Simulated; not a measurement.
Method: DFT PBE, scalar-relativistic, plane waves, PAW. Several structures of Hf3Cd were relaxed, and the powder pattern of one of them was computed from 10° to 70° in 2θ (λ = 1.5406 Å; lines under 1 % are left out).

Cu Kα1 powder pattern (kinematic, no thermal factors).
| 2θ (°) | relative intensity |
| --- | --- |
| 20.07 | 3 |
| 28.53 | 2 |
| 35.13 | 100 |
| 40.79 | 50 |
| 45.86 | 2 |
| 50.53 | 1 |
| 59.05 | 34 |

**Question.** Which structure gives it?
A. Space group Fm-3m (No. 225), cubic, a = 7.011 Å. Around Hf on a site of symmetry -43m lie 4 Cd at 3.04 Å, 4 Hf at 3.04 Å and 6 Hf at 3.51 Å; Hf on a site of symmetry m-3m has 8 Hf at 3.04 Å and 6 Cd at 3.51 Å; Cd is surrounded by 8 Hf at 3.04 Å and 6 Hf at 3.51 Å.
B. Space group Pm-3n (No. 223), cubic, a = 5.571 Å. Hf has 2 Hf at 2.79 Å, 4 Cd at 3.11 Å and 8 Hf at 3.41 Å; around Cd lie 12 Hf at 3.11 Å.
C. Space group Pm-3m (No. 221), cubic, a = 4.421 Å. Hf is surrounded by 4 Cd at 3.13 Å and 8 Hf at 3.13 Å; around Cd lie 12 Hf at 3.13 Å.

**Answer.** C. Its strongest line, at 2θ = 35.13°, has d = λ/(2 sin θ) = 2.552 Å and is the (1 1 1) reflection of the conventional Pm-3m cell with a = 4.421 Å. The others have their strongest lines at 36.2° (A); 36.0° (B).

The cells needn't be stable.
